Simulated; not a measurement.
## A family of layers: triangular monolayers

Prototype: one atom in a hexagonal cell. PBE lacks dispersion, which leaves layered or molecular solids underbound, be they references or the compound itself.

All-electron LAPW under PBE, scalar-relativistic, energies extrapolated to zero smearing. The layers were relaxed in their plane on PAW files from one prototype, symmetry kept; their stability wasn't tested. The level is the work function. Single points take 16 Å of vacuum, k spacings of 0.16 to 0.22 Å⁻¹ and smearing of 0.02 to 0.05 eV, without spin–orbit coupling or spin polarisation. Formation energies count from Ag fcc, C graphite, Rh fcc, Ti hcp.

```json
{"layer": "C", "a (Å)": "1.725", "thickness (Å)": "0.00", "gap (eV)": "0.00", "level (eV)": "4.33", "ΔE(formation) (eV/atom)": "3.95"}
{"layer": "Ag", "a (Å)": "2.797", "thickness (Å)": "0.00", "gap (eV)": "0.00", "level (eV)": "4.51", "ΔE(formation) (eV/atom)": "?"}
{"layer": "Ti", "a (Å)": "2.665", "thickness (Å)": "0.00", "gap (eV)": "0.00", "level (eV)": "?", "ΔE(formation) (eV/atom)": "?"}
{"layer": "Rh", "a (Å)": "2.551", "thickness (Å)": "0.00", "gap (eV)": "0.00", "level (eV)": "6.02", "ΔE(formation) (eV/atom)": "1.69"}
```

Task: Fill in "ΔE(formation) (eV/atom)" for the row "Ag".

Result: 0.51.

Task: What belongs in the row "Ti", column "level (eV)"?

Result: 4.40.

Task: Give the missing entry: row "Ti", column "ΔE(formation) (eV/atom)".

Result: 1.89.

Cost: 4 timed runs behind this needed 8.3 to 37 s of wall time each, on 2 threads of various Arm Neoverse and Intel Xeon processors. Launch command: `dft run input.yaml --threads 2 --pin off --max-ram 4096MiB --backend cpu --events-out ev --progress --plain --runs-dir out`. The hosts were shared, so the times are rough. The program was a development build.
